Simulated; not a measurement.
**Structures of B₃Ru: which is lowest?**

Plane-wave DFT with scalar-relativistic PAW potentials, cutoff 420 eV, Γ-centred meshes chosen by cell and gap, Gaussian smearing with energies taken to zero width. Every cell was relaxed (cell and atoms) in a run of its own, within the symmetry of its start. Functional: PBE.

Relaxed structures (starts from databases or built by putting these elements on another compound's sites):
A. P6_3/mmc, 8 atoms in the computed cell, a = 3.394 Å, c = 7.359 Å; sites (symmetry × multiplicity) B -6m2 × 2 + 3m. × 4, Ru -6m2 × 2; start: built
B. C2/m, 8 atoms in the computed cell, a = 8.673 Å, b = 3.725 Å, c = 4.122 Å, β = 90.6°; sites (symmetry × multiplicity) B 1 × 8 + m × 4, Ru m × 4; start: built
C. Pm-3n, 8 atoms in the computed cell, a = 4.034 Å; sites (symmetry × multiplicity) B -4m.2 × 6, Ru m-3. × 2; start: built
D. P6_3/mmc, 8 atoms in the computed cell, a = 4.578 Å, c = 3.497 Å; sites (symmetry × multiplicity) B mm2 × 6, Ru -6m2 × 2; start: built

Q: Rank them by energy. Could pressure change the order?

A:
```csv
structure,group,E − E(lowest) (meV/atom),V (Å³/atom),gap on mesh (eV)
B,C2/m,0.0,8.32,0.00
C,Pm-3n,402,8.20,0.00
D,P6_3/mmc,420,7.93,0.00
A,P6_3/mmc,532,9.18,0.00
```

B is lowest, 402 meV/atom under C. D is denser by 0.39 Å³/atom, so pressure favours it: ΔE/ΔV, with ΔE in eV and 1 eV/Å³ = 160.2 GPa, gives about 174 GPa for equal enthalpy if both cells were rigid; at such pressures compression changes ΔV much, so this is a scale only. Other structures may lie lower than all of these, and vibrations aren't counted.

Timing: 4 timed runs behind this (PBE cell relaxation; inputs of 8 atoms) took 28 s to 5.6 min of wall time each, on one thread of Arm Neoverse V1. Launch command: `dft run input.yaml --threads 1 --pin off --max-ram 2560MiB --backend cpu --events-out ev --progress --plain --runs-dir out`. The hosts were shared, so the times are rough. The program was a development build.
